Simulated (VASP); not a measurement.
# Sc: saddle point by the improved dimer method

Sc, defect, 15 atoms in the cell. PBE, improved dimer method; PAW potentials Sc_sv (PBE set).

Path: a Sc atom hops into a neighbouring Sc vacancy; Atoms free in the vibrations (from 0): 1, 3, 7, 9, 11.

## Input

INCAR.step1:
```
SYSTEM = Sc
ALGO     = Normal         ! electronic algorithm
EDIFF    = 1E-7           ! SCF threshold, eV
EDIFFG   = -0.005         ! ionic threshold
ENCUT    = 250            ! plane-wave cutoff, eV
IBRION   = 2              ! ionic algorithm
ISIF     = 2              ! what is computed and relaxed
ISMEAR   = 1              ! smearing method
ISYM     = 0            
KPAR     = 8            
LASPH    = .TRUE.         ! aspherical terms in the spheres
LCHARG   = .FALSE.        ! write CHGCAR
LREAL    = .FALSE.        ! projectors in reciprocal space
LWAVE    = .FALSE.        ! write WAVECAR
NELM     = 100            ! most SCF steps
NSW      = 100            ! ionic steps
POTIM    = 0.5            ! step
PREC     = Accurate       ! precision mode
SIGMA    = 0.1            ! smearing width, eV
```

INCAR.step2, as INCAR.step1 but for:
```
- EDIFF = 1E-7
- EDIFFG = -0.005
+ EDIFF = 1E-6
+ EDIFFG = -0.02
```

INCAR.step3, as INCAR.step2 but for:
```
- IBRION = 2
- ISIF = 2
- NSW = 100
- POTIM = 0.5
+ IBRION = 44
+ NSW = 600
```

INCAR.step4, as INCAR.step3 but for:
```
- EDIFF = 1E-6
- EDIFFG = -0.02
- IBRION = 44
- NSW = 600
+ EDIFF = 1E-7
+ IBRION = 5
+ NFREE = 2
+ NSW = 1
+ POTIM = 0.015
```

KPOINTS:
```
k-points
0
Gamma
  3 3 2
```

POSCAR.step1:
```
Sc
1.0
    6.6180000000      0.0000000000      0.0000000000
   -3.3090000000      5.7313561222      0.0000000000
    0.0000000000      0.0000000000     10.5466000000
Sc
15
Direct
    0.3333333334      0.1666666666      0.8750000000
    0.3333333334      0.6666666666      0.3750000000
    0.3333333334      0.6666666666      0.8750000000
    0.8333333334      0.1666666666      0.3750000000
    0.8333333334      0.1666666666      0.8750000000
    0.8333333333      0.6666666666      0.3750000000
    0.8333333333      0.6666666666      0.8750000000
    0.1666666666      0.3333333334      0.1250000000
    0.1666666666      0.3333333334      0.6250000000
    0.1666666666      0.8333333333      0.1250000000
    0.1666666666      0.8333333333      0.6250000000
    0.6666666667      0.3333333334      0.1250000000
    0.6666666667      0.3333333334      0.6250000000
    0.6666666666      0.8333333333      0.1250000000
    0.6666666666      0.8333333333      0.6250000000
```

POSCAR.step2:
```
Sc
1.0
    6.6180000000      0.0000000000      0.0000000000
   -3.3090000000      5.7313561222      0.0000000000
    0.0000000000      0.0000000000     10.5466000000
Sc
15
Direct
    0.3333333334      0.1666666666      0.8750000000
    0.3333333334      0.6666666666      0.3750000000
    0.3333333334      0.6666666666      0.8750000000
    0.8333333334      0.1666666666      0.3750000000
    0.8333333334      0.1666666666      0.8750000000
    0.8333333333      0.6666666666      0.3750000000
    0.8333333333      0.6666666666      0.8750000000
    0.3333333334      0.1666666667      0.3750000000
    0.1666666666      0.3333333334      0.6250000000
    0.1666666666      0.8333333333      0.1250000000
    0.1666666666      0.8333333333      0.6250000000
    0.6666666667      0.3333333334      0.1250000000
    0.6666666667      0.3333333334      0.6250000000
    0.6666666666      0.8333333333      0.1250000000
    0.6666666666      0.8333333333      0.6250000000
```

POSCAR.step3:
```
Sc                                      
1.0
    6.6180000000      0.0000000000      0.0000000000
   -3.3090000000      5.7313561222      0.0000000000
    0.0000000000      0.0000000000     10.5466000000
Sc
15
Direct
    0.3299375223      0.1628515557      0.8671392287
    0.3287102750      0.6730406222      0.3665786743
    0.3201903479      0.6715515946      0.8647038745
    0.8358167666      0.1695717282      0.3663189965
    0.8256237676      0.1709685253      0.8643434084
    0.8259468403      0.6753969557      0.3658639977
    0.8310886757      0.6707609646      0.8670662558
    0.2501078290      0.2574156648      0.2405977310
    0.1610922346      0.3411853649      0.6207680647
    0.1563802369      0.8356788053      0.1181380125
    0.1588504805      0.8377192626      0.6187692252
    0.6653843120      0.3426996695      0.1175081527
    0.6544974915      0.3415258458      0.6152757839
    0.6580913681      0.8383125517      0.1183613767
    0.6572202386      0.8358006525      0.6163492597

   -0.0319428383      0.0184386749     -0.0575287891
   -0.0441350156      0.0179343323     -0.0532810759
   -0.0300105296      0.0260852673     -0.0575404419
   -0.0375953072      0.0292541028     -0.0532792273
   -0.0375927645      0.0129444387     -0.0575423653
   -0.0253912244      0.0146653222     -0.0577434858
   -0.0395279863      0.0228241730     -0.0530486129
    0.4921517395     -0.2841478287      0.7806760399
   -0.0321834185      0.0185830090     -0.0582608914
   -0.0444098870      0.0174893973     -0.0525363655
   -0.0305829264      0.0254699024     -0.0582817465
   -0.0373540562      0.0297159504     -0.0525364441
   -0.0373505712      0.0137521175     -0.0582803529
   -0.0251249129      0.0145047751     -0.0578275290
   -0.0389503013      0.0224863659     -0.0529887124
```

POSCAR.step4:
```
Sc
1.0
    6.6180000000      0.0000000000      0.0000000000
   -3.3090000000      5.7313561222      0.0000000000
    0.0000000000      0.0000000000     10.5466000000
Sc
15
Selective dynamics
Direct
    0.3328810598      0.1654536467      0.8838193441  F F F
    0.3119018100      0.7158816983      0.3755263010  T T T
    0.3326772789      0.6653630030      0.8560969106  F F F
    0.7837520622      0.1872918511      0.3752120658  T T T
    0.8328832522      0.1656107915      0.8556509181  F F F
    0.8074701774      0.6919460505      0.3642929849  F F F
    0.8360485865      0.6623185729      0.8698149741  F F F
    0.2434126197      0.2566176610      0.2405194802  T T T
    0.1547567674      0.3436177754      0.5999812659  F F F
    0.1763454760      0.7948397840      0.1089008389  T T T
    0.1547868325      0.8435560956      0.6280486832  F F F
    0.7050017826      0.3228547349      0.1085028355  T T T
    0.6545930541      0.3434905506      0.6277344923  F F F
    0.6809271700      0.8187633251      0.1197041479  F F F
    0.6515004574      0.8468742227      0.6139767998  F F F
```

POSCAR.step5:
```
Sc
1.0
    6.6180000000      0.0000000000      0.0000000000
   -3.3090000000      5.7313561222      0.0000000000
    0.0000000000      0.0000000000     10.5466000000
Sc
15
Selective dynamics
Direct
    0.3333335105      0.1666665305      0.8749989164  F F F
    0.3393126628      0.6696565500      0.3750011966  T T T
    0.3302829090      0.6651414066      0.8749989179  F F F
    0.8303433350      0.1606872671      0.3750011038  T T T
    0.8348586365      0.1697171338      0.8749989282  F F F
    0.8303434822      0.6696562979      0.3750012167  F F F
    0.8348587416      0.6651412181      0.8749989634  F F F
    0.1658441267      0.3341561364      0.1241391885  T T T
    0.1658440514      0.3341560035      0.6258611273  F F F
    0.1658442353      0.8316882389      0.1241389475  T T T
    0.1658441258      0.8316880214      0.6258614214  F F F
    0.6683118704      0.3341559294      0.1241390831  T T T
    0.6683117892      0.3341557903      0.6258611878  F F F
    0.6666665955      0.8333334346      0.1257303806  F F F
    0.6666665948      0.8333333745      0.6242694209  F F F
```

Commands (each step's output is kept before the next begins):
```
cat potpaw_PBE.64/Sc_sv/POTCAR > POTCAR
cp INCAR.step1 INCAR
cp POSCAR.step1 POSCAR
mpirun -np 8 vasp_std > vasp.out
cp INCAR.step2 INCAR
cp POSCAR.step2 POSCAR
mpirun -np 8 vasp_std > vasp.out
# the block under the positions in POSCAR is the starting axis: the straight line between the two relaxed ends
cp INCAR.step3 INCAR
cp POSCAR.step3 POSCAR
mpirun -np 8 vasp_std > vasp.out
# POSCAR: the saddle point
cp INCAR.step4 INCAR
cp POSCAR.step4 POSCAR
mpirun -np 8 vasp_std > vasp.out
# POSCAR: the relaxed minimum
cp POSCAR.step5 POSCAR
mpirun -np 8 vasp_std > vasp.out
```

## Result

- Barrier (eV): 0.441
- Barrier with zero-point energies (eV): 0.432
- Imaginary frequency (cm⁻¹): 61
- Imaginary modes at the saddle: 1
- Attempt frequency (THz): 3.4
- Force evaluations of the dimer: 81
- Largest force left (eV/Å): 0.0167

Vibrations (cm⁻¹; a negative value is imaginary):

| Mode | Minimum | Saddle |
|---|---|---|
| 1 | 207 | 201 |
| 2 | 197 | 199 |
| 3 | 185 | 188 |
| 4 | 175 | 188 |
| 5 | 171 | 178 |
| 6 | 166 | 158 |
| 7 | 163 | 146 |
| 8 | 146 | 140 |
| 9 | 144 | 136 |
| 10 | 121 | 122 |
| 11 | 119 | 101 |
| 12 | 107 | 92 |
| 13 | 96 | 86 |
| 14 | 94 | 63 |
| 15 | 45 | -61 |

Harmonic rate, classical:

| Temperature (K) | Jumps per second |
|---|---|
| 300 | 1.4e+05 |
| 600 | 6.8e+08 |
| 900 | 1.2e+10 |

The cell is Sc (16 atoms) with one Sc atom missing.

Limits: the cell holds 15 atoms, so the vacancy or interstitial meets its own images and the barrier isn't that of a lone defect; the attempt frequency counts five atoms alone, the hopping one and four around it, while all others are held.

VASP 6.6.1 took 3163 s on 8 cores (AMD EPYC 7R13 (Zen 3)), a shared host.
